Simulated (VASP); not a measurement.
# NaH: the relaxed cell at several levels of theory, part 2 of 3

How much does the relaxed cell of NaH depend on the functional? The starting structure is a measured crystal structure from the Crystallography Open Database. The first relaxation on each setting starts from this cell expanded by 3 % in volume.

VASP 6.6.1.

Results so far: PBEsol 13.66 Å³ an atom; LDA 12.81 Å³ an atom; PBE 13.99 Å³ an atom.

**5. Relaxation with PBEsol + D3(BJ)**

Level of this step: PBEsol with D3(BJ); plane waves and PAW (Na_pv, H) (VASP).

D3 with Becke-Johnson damping keeps a finite attraction at short range. This run starts from the cell of an earlier relaxation, which isn't shown; the restart sets up the plane waves anew.

INCAR

```
SYSTEM = NaH
PREC = Accurate
ENCUT = 450
EDIFF = 1E-06
NELM = 100
ISMEAR = 0
SIGMA = 0.03
LREAL = .FALSE.
ALGO = Normal
GGA = PS
IVDW = 12
NBANDS = 10
LORBIT = 11
LWAVE = .FALSE.
LCHARG = .FALSE.
KPAR = 4
IBRION = 2
NSW = 50
ISIF = 3
EDIFFG = -0.006
```

POSCAR

```
NaH
1.0
    0.0000000000      2.3381077235      2.3381077235
    2.3381077235      0.0000000000      2.3381077235
    2.3381077235      2.3381077235      0.0000000000
Na H
1 1
Direct
    0.0000000000      0.0000000000      0.0000000000
    0.5000000000      0.5000000000      0.5000000000
```

KPOINTS

```
Automatic mesh
0
Gamma
8 8 8
0 0 0
```

The projector-augmented-wave data sets are Na_pv and H (PBE family, release 64).

Run with:

```
$ mpirun -np 4 vasp_std
```

The log of the run:

```text
[banner, memory and clock lines left out]
running    4 mpi-ranks, on    1 nodes
[...]
[... a notice as in an earlier step ...]

 LDA part: xc-table for (Slater+PW92), standard interpolation
 POSCAR, INCAR and KPOINTS ok, starting setup
[...]
entering main loop
       N       E                     dE             d eps       ncg     rms          rms(c)
DAV:   1     0.317703325234E+02    0.31770E+02   -0.43516E+03   582   0.740E+02
DAV:   2    -0.448845558061E+01   -0.36259E+02   -0.35931E+02   600   0.185E+02
DAV:   3    -0.545624993967E+01   -0.96779E+00   -0.96672E+00   728   0.320E+01
DAV:   4    -0.546153764583E+01   -0.52877E-02   -0.52872E-02   664   0.225E+00
[...]
DAV:   9    -0.507271296990E+01   -0.42819E-04   -0.56739E-04   708   0.321E-01    0.171E-02
DAV:  10    -0.507270325175E+01    0.97182E-05   -0.32735E-05   646   0.468E-02    0.263E-03
DAV:  11    -0.507270400551E+01   -0.75376E-06   -0.12213E-06   650   0.694E-03
   1 F= -.53696143E+01 E0= -.53696143E+01  d E =-.536961E+01
[...]
N       E                     dE             d eps       ncg     rms          rms(c)
DAV:   1    -0.507226938599E+01    0.43387E-03   -0.49898E-03   634   0.128E+00    0.890E-02
DAV:   2    -0.507215228140E+01    0.11710E-03   -0.12443E-04   642   0.208E-01    0.453E-02
DAV:   3    -0.507210953652E+01    0.42745E-04   -0.61473E-05   646   0.141E-01    0.444E-03
DAV:   4    -0.507210620763E+01    0.33289E-05   -0.24375E-06   582   0.287E-02    0.560E-04
DAV:   5    -0.507210613808E+01    0.69550E-07   -0.19911E-08   316   0.209E-03
   2 F= -.53696582E+01 E0= -.53696582E+01  d E =-.438226E-04
 trial-energy change:   -0.000044  1 .order   -0.000042   -0.000059   -0.000025
 step:   1.7164(harm=  1.7164)  dis= 0.00000  next Energy=    -5.369665 (dE=-0.511E-04)
 reached required accuracy - stopping structural energy minimisation
```

Wall time 1.8 s (4 MPI ranks of Intel Xeon 6975P-C (Granite Rapids), shared host); peak memory 0.52 GiB; 5.1 s of CPU time.

From OUTCAR (step 5):

```text
 Edisp (eV)   -0.29691

 Edisp (eV)   -0.29755

  Total      -0.01197    -0.01197    -0.01197     0.00000     0.00000     0.00000
  in kB      -0.75167    -0.75167    -0.75167     0.00000     0.00000     0.00000
  external pressure =       -0.75 kB  Pullay stress =        0.00 kB

 POSITION                                       TOTAL-FORCE (eV/Angst)
 -----------------------------------------------------------------------------------
      4.67298      2.33649      2.33649        -0.000000      0.000000     -0.000000
      2.33649      2.33649      2.33649         0.000000     -0.000000      0.000000
 -----------------------------------------------------------------------------------
    total drift:                                0.000000      0.000000      0.000000

  FREE ENERGIE OF THE ION-ELECTRON SYSTEM (eV)
  ---------------------------------------------------
  free  energy   TOTEN  =        -5.3696581516 eV

  energy  without entropy=       -5.3696581516  energy(sigma->0) =       -5.36965815

[... 2 parts as in an earlier step ...]

[... 2 further parts left out ...]
[key lines of the parts left out:]
E-fermi :  -0.5801
```

With PBEsol + D3(BJ) the relaxed cell holds 12.755 Å³ an atom, -12.19 % against the measured cell, with a = 4.673 Å. That is -6.61 % from PBEsol.

**6. Relaxation with r2SCAN**

r2SCAN adds the kinetic-energy density, costs more than a GGA and is run with LASPH. This run starts from the cell of an earlier relaxation, which isn't shown; the restart sets up the plane waves anew.

Changes to INCAR since step 5:

```diff
@@ -9,4 +9,4 @@
 ALGO = Normal
-GGA = PS
-IVDW = 12
+METAGGA = R2SCAN
+LASPH = .TRUE.
 NBANDS = 10
```

POSCAR

```
NaH
1.0
    0.0000000000      2.3905967871      2.3905967871
    2.3905967871      0.0000000000      2.3905967871
    2.3905967871      2.3905967871      0.0000000000
Na H
1 1
Direct
    0.0000000000      0.0000000000      0.0000000000
    0.5000000000      0.5000000000      0.5000000000
```

KPOINTS is that of step 5.

Run with:

```
$ mpirun -np 4 vasp_std
```

The log of the run:

```text
[banner, memory and clock lines left out]
running    4 mpi-ranks, on    1 nodes
[...]
[... a notice as in an earlier step ...]

 LDA part: xc-table for (None), standard interpolation
 POSCAR, INCAR and KPOINTS ok, starting setup
[...]
entering main loop
       N       E                     dE             d eps       ncg     rms          rms(c)
DAV:   1     0.285797375766E+02    0.28580E+02   -0.42998E+03   586   0.754E+02
DAV:   2    -0.733249750798E+01   -0.35912E+02   -0.35642E+02   608   0.186E+02
DAV:   3    -0.840076740981E+01   -0.10683E+01   -0.10672E+01   726   0.318E+01
DAV:   4    -0.840797662851E+01   -0.72092E-02   -0.72087E-02   682   0.265E+00
[...]
DAV:  11    -0.760349027650E+01   -0.56830E-04   -0.78595E-06   682   0.297E-02    0.198E-03
DAV:  12    -0.760350587645E+01   -0.15600E-04   -0.27379E-07   614   0.586E-03    0.761E-04
DAV:  13    -0.760350665063E+01   -0.77418E-06   -0.80653E-08   330   0.446E-03
   1 F= -.76035067E+01 E0= -.76035067E+01  d E =-.760351E+01
[...]
DAV:   6    -0.760358648987E+01   -0.23126E-05   -0.20734E-08   296   0.202E-03    0.422E-05
DAV:   7    -0.760358654443E+01   -0.54555E-07   -0.27595E-09   296   0.696E-04
   2 F= -.76035865E+01 E0= -.76035865E+01  d E =-.798938E-04
 trial-energy change:   -0.000080  1 .order   -0.000049   -0.000063   -0.000036
 step:   2.3402(harm=  2.3402)  dis= 0.00000  next Energy=    -7.603580 (dE=-0.735E-04)
[...]
N       E                     dE             d eps       ncg     rms          rms(c)
DAV:   1    -0.760393898912E+01   -0.35250E-03   -0.98451E-03   634   0.181E+00    0.122E-01
DAV:   2    -0.760368866542E+01    0.25032E-03   -0.21919E-04   752   0.276E-01    0.630E-02
DAV:   3    -0.760363706234E+01    0.51603E-04   -0.10768E-04   634   0.192E-01    0.572E-03
DAV:   4    -0.760364864891E+01   -0.11587E-04   -0.26319E-06   644   0.268E-02    0.430E-04
DAV:   5    -0.760365154295E+01   -0.28940E-05   -0.15274E-07   296   0.692E-03    0.275E-04
DAV:   6    -0.760365453893E+01   -0.29960E-05   -0.23350E-08   296   0.235E-03    0.518E-05
DAV:   7    -0.760365471510E+01   -0.17616E-06   -0.50656E-09   296   0.118E-03
   3 F= -.76036547E+01 E0= -.76036547E+01  d E =-.148064E-03
[...]
reached required accuracy - stopping structural energy minimisation
```

It took 8.4 s on 4 MPI ranks; peak memory 0.5 GiB; 31 s of CPU time.

Parts of OUTCAR (step 6):

```text
  Total       -0.0006640     -0.0006640     -0.0006640     -0.0000000     -0.0000000      0.0000000
  in kB       -0.0391272     -0.0391272     -0.0391272     -0.0000000     -0.0000000      0.0000000
  external PRESSURE =      -0.0391272 kB  Pullay stress =       0.0000000 kB

 POSITION                                       TOTAL-FORCE (eV/Angst)
 -----------------------------------------------------------------------------------
      0.00000      0.00000      0.00000        -0.000000      0.000000      0.000000
      2.38662      2.38662      2.38662         0.000000     -0.000000     -0.000000
 -----------------------------------------------------------------------------------
    total drift:                                0.000000     -0.000000     -0.000000

  FREE ENERGIE OF THE ION-ELECTRON SYSTEM (eV)
  ---------------------------------------------------
  free  energy   TOTEN  =        -7.6036547151 eV

  energy  without entropy=       -7.6036547151  energy(sigma->0) =       -7.60365472

[... 2 parts as in an earlier step ...]

[... 2 further parts left out ...]
[key lines of the parts left out:]
E-fermi :  -1.1101
```

With r2SCAN the relaxed cell holds 13.594 Å³ an atom, -6.42 % against the measured cell, with a = 4.773 Å. That is -0.46 % from PBEsol.

**7. Relaxation with r2SCAN + rVV10**

rVV10 adds a nonlocal correlation energy for dispersion. This run starts from the cell of an earlier relaxation, which isn't shown; the restart sets up the plane waves anew.

Changes to INCAR since step 6:

```diff
@@ -10,2 +10,6 @@
 METAGGA = R2SCAN
+LUSE_VDW = .TRUE.
+IVDW_NL = 2
+BPARAM = 11.95
+CPARAM = 0.0093
 LASPH = .TRUE.
```

POSCAR

```
NaH
1.0
    0.0000000000      2.3828734615      2.3828734615
    2.3828734615      0.0000000000      2.3828734615
    2.3828734615      2.3828734615      0.0000000000
Na H
1 1
Direct
    0.0000000000      0.0000000000      0.0000000000
    0.5000000000      0.5000000000      0.5000000000
```

KPOINTS is that of step 6.

Run with:

```
$ mpirun -np 4 vasp_std
```

The log of the run:

```text
[banner, memory and clock lines left out]
running    4 mpi-ranks, on    1 nodes
[...]
|                                                                             |
|               ----> ADVICE to this user running VASP <----                  |
|                                                                             |
|     You have switched on vdW-DFT.                                           |
|     This routine was written and supplied by Jiri Klimes. We recommend      |
|     that you carefully read and cite the following publications:            |
|       J. Klimes, D.R. Bowler, A. Michelides                                 |
|          J. Phys.: Cond Matt. 22 022201 (2010)                              |
|       J. Klimes, D.R. Bowler, A. Michelides                                 |
|          Phys. Rev. B. 83, 195131 (2011)                                    |
|     and references therein.                                                 |
|                                                                             |

[...]
DAV:   5    -0.730956852815E+01   -0.33921E-05   -0.20060E-07   296   0.802E-03    0.330E-04
Total rVV10 correction in eV:      0.2933530     8.6478193
Total rVV10 correction in eV:      0.2933530     8.6478193
Total rVV10 correction in eV:      0.2933530     8.6478193
Total rVV10 correction in eV:      0.2933530     8.6478193
DAV:   6    -0.730957201976E+01   -0.34916E-05   -0.30559E-08   292   0.268E-03    0.599E-05
Total rVV10 correction in eV:      0.2933524     8.6478193
Total rVV10 correction in eV:      0.2933524     8.6478193
Total rVV10 correction in eV:      0.2933524     8.6478193
Total rVV10 correction in eV:      0.2933524     8.6478193
DAV:   7    -0.730957228706E+01   -0.26730E-06   -0.59525E-09   296   0.125E-03
Total rVV10 correction in eV:      0.2933523     8.6478193
Total rVV10 correction in eV:      0.2933523     8.6478193
Total rVV10 correction in eV:      0.2933523     8.6478193
Total rVV10 correction in eV:      0.2933523     8.6478193
Total rVV10 correction in eV:      0.2933522     8.6478193
Total rVV10 correction in eV:      0.2933522     8.6478193
Total rVV10 correction in eV:      0.2933522     8.6478193
Total rVV10 correction in eV:      0.2933522     8.6478193
   3 F= -.73095723E+01 E0= -.73095723E+01  d E =-.161105E-03
[...]
reached required accuracy - stopping structural energy minimisation
```

Elapsed: 35 s, on 4 MPI ranks; peak memory 0.78 GiB.

From OUTCAR (step 7):

```text
  Total       -0.0000642     -0.0000642     -0.0000642      0.0000000      0.0000000      0.0000000
  in kB       -0.0038203     -0.0038203     -0.0038203      0.0000000      0.0000000      0.0000000
  external PRESSURE =      -0.0038203 kB  Pullay stress =       0.0000000 kB

 POSITION                                       TOTAL-FORCE (eV/Angst)
 -----------------------------------------------------------------------------------
      0.00000      0.00000      0.00000        -0.000000      0.000000      0.000000
      2.37853      2.37853      2.37853         0.000000     -0.000000     -0.000000
 -----------------------------------------------------------------------------------
    total drift:                                0.000000     -0.000000     -0.000000

  FREE ENERGIE OF THE ION-ELECTRON SYSTEM (eV)
  ---------------------------------------------------
  free  energy   TOTEN  =        -7.3095722871 eV

  energy  without entropy=       -7.3095722871  energy(sigma->0) =       -7.30957229

[... 2 parts as in an earlier step ...]

[... 2 further parts left out ...]
[key lines of the parts left out:]
E-fermi :  -1.1369
```

With r2SCAN + rVV10 the relaxed cell holds 13.456 Å³ an atom, -7.37 % against the measured cell, with a = 4.757 Å. That is -1.47 % from PBEsol.

**8. Relaxation with vdW-DF-cx**

vdW-DF-cx takes its exchange from the same plasmon model as its correlation. This run starts from the cell of an earlier relaxation, which isn't shown; the restart sets up the plane waves anew.

Changes to INCAR since step 7:

```diff
@@ -9,7 +9,5 @@
 ALGO = Normal
-METAGGA = R2SCAN
+GGA = CX
+AGGAC = 0
 LUSE_VDW = .TRUE.
-IVDW_NL = 2
-BPARAM = 11.95
-CPARAM = 0.0093
 LASPH = .TRUE.
```

POSCAR

```
NaH
1.0
    0.0000000000      2.4244258517      2.4244258517
    2.4244258517      0.0000000000      2.4244258517
    2.4244258517      2.4244258517      0.0000000000
Na H
1 1
Direct
    0.0000000000      0.0000000000      0.0000000000
    0.5000000000      0.5000000000      0.5000000000
```

KPOINTS is that of step 7.

Run with:

```
$ mpirun -np 4 vasp_std
```

The log of the run:

```text
[banner, memory and clock lines left out]
running    4 mpi-ranks, on    1 nodes
[...]
[... a notice as in an earlier step ...]

 [... a notice as in an earlier step ...]

 LDA part: xc-table for (Slater+PW92), standard interpolation
 POSCAR, INCAR and KPOINTS ok, starting setup
[...]
entering main loop
       N       E                     dE             d eps       ncg     rms          rms(c)
DAV:   1     0.284776509136E+02    0.28478E+02   -0.43680E+03   592   0.763E+02
DAV:   2    -0.235404542376E+01   -0.30832E+02   -0.30580E+02   608   0.165E+02
DAV:   3    -0.330919180881E+01   -0.95515E+00   -0.95446E+00   696   0.294E+01
DAV:   4    -0.331582380990E+01   -0.66320E-02   -0.66316E-02   664   0.253E+00
[...]
DAV:  10    -0.289724737342E+01   -0.84004E-06   -0.42130E-05   664   0.612E-02    0.432E-03
DAV:  11    -0.289725419357E+01   -0.68202E-05   -0.11286E-05   624   0.192E-02    0.349E-03
DAV:  12    -0.289725419578E+01   -0.22036E-08   -0.49569E-07   630   0.630E-03
   1 F= -.28972542E+01 E0= -.28972542E+01  d E =-.289725E+01
[...]
N       E                     dE             d eps       ncg     rms          rms(c)
DAV:   1    -0.289729640432E+01   -0.42211E-04   -0.99142E-04   630   0.559E-01    0.395E-02
DAV:   2    -0.289727688053E+01    0.19524E-04   -0.21262E-05   638   0.834E-02    0.204E-02
DAV:   3    -0.289726612047E+01    0.10760E-04   -0.13231E-05   620   0.634E-02    0.164E-03
DAV:   4    -0.289726479323E+01    0.13272E-05   -0.50981E-07   308   0.133E-02    0.276E-04
DAV:   5    -0.289726479263E+01    0.59845E-09   -0.22367E-08   296   0.186E-03
   2 F= -.28972648E+01 E0= -.28972648E+01  d E =-.105969E-04
 trial-energy change:   -0.000011  1 .order   -0.000009   -0.000012   -0.000006
 step:   1.9587(harm=  1.9587)  dis= 0.00000  next Energy=    -2.897266 (dE=-0.116E-04)
 reached required accuracy - stopping structural energy minimisation
```

Run time: 18 s. Hardware: 4 MPI ranks; peak memory 1 GiB.

(Continued in part 3 of 3.)

[Lines on the potential files, build, host, timing and source positions are cut from VASP's logs without a mark.]

[Logs are printed without paths, hosts, clocks, repeated set-up lines and the standing remarks that a program may print on its own settings, such as how far it seeks lower states.]

[Hosts, paths, dates, database ids (printed as entryN), source tags and the programs' standing remarks are cut or masked in the printed files.]
